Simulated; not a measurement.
The calculation used DFT PBE, scalar-relativistic, plane waves, PAW. Settings: cutoff 420 eV, Γ-centred meshes spaced at most about 0.3 Å⁻¹, and about 0.25 Å⁻¹ or finer for metals (2π included), Gaussian smearing. No spin polarisation in the final relaxations.

These are static total energies at zero pressure.

Compare these two cells of Mo₂WS₆, each relaxed at this level.

A.

Space group P-3m1 (No. 164). a = 3.196 Å, b = 3.196 Å, c = 20.140 Å, α = 90.00°, β = 90.00°, γ = 120.00°
```json
{"atom": "Mo", "site": "2d", "symmetry": "3m.", "x": "0.6667", "y": "0.3333", "z": "0.6663"}
{"atom": "W", "site": "1a", "symmetry": "-3m.", "x": "0.0000", "y": "0.0000", "z": "0.0000"}
{"atom": "S", "site": "2d", "symmetry": "3m.", "x": "0.3333", "y": "0.6667", "z": "0.0787"}
{"atom": "S", "site": "2d", "symmetry": "3m.", "x": "0.6667", "y": "0.3333", "z": "0.4124"}
{"atom": "S", "site": "2c", "symmetry": "3m.", "x": "0.0000", "y": "0.0000", "z": "0.7449"}
```

B.

Space group P-62m (No. 189). a = 5.520 Å, b = 5.520 Å, c = 7.892 Å, α = 90.00°, β = 90.00°, γ = 120.00°
| atom | site | symmetry | x | y | z |
| --- | --- | --- | --- | --- | --- |
| Mo | 2c | -6.. | 0.3333 | 0.6667 | 0.0000 |
| W | 1a | -62m | 0.0000 | 0.0000 | 0.0000 |
| S | 6i | ..m | 0.3328 | 0.0000 | 0.1982 |

Question: Which would you expect to be lower, and how large is the difference?

Answer: B is lower, by 287 meV/atom. A has space group P-3m1 (No. 164), 19.8 Å³/atom and no gap on its mesh; B has space group P-62m (No. 189), 23.1 Å³/atom and a gap of 1.48 eV. Counting S atoms around Mo and W (those within 1.25 times the shortest such distance or 1.15 times the sum of covalent radii), A and B both have Mo 6, W 6. Both come from invented guesses.

Weakly bound directions are ill-defined at this level, which has no dispersion term (P-3m1, P-62m), and this can change margins and order among such cells. These runs have no spin–orbit coupling, which can matter for W. Kohn–Sham gaps at this level usually fall short of measured ones. Cells relaxed within their symmetry can be saddle points.

Run times: of two of the runs behind this (PBE cell relaxation; inputs of 9 atoms), the shorter took 41 s of wall time and the longer 69 s, on one thread of Intel Xeon Platinum 8375C (Ice Lake). Launch command: `dft run input.yaml --threads 1 --pin off --max-ram 2560MiB --backend cpu --events-out ev --progress --plain --runs-dir out`. The hosts were shared, and the program was a development build.
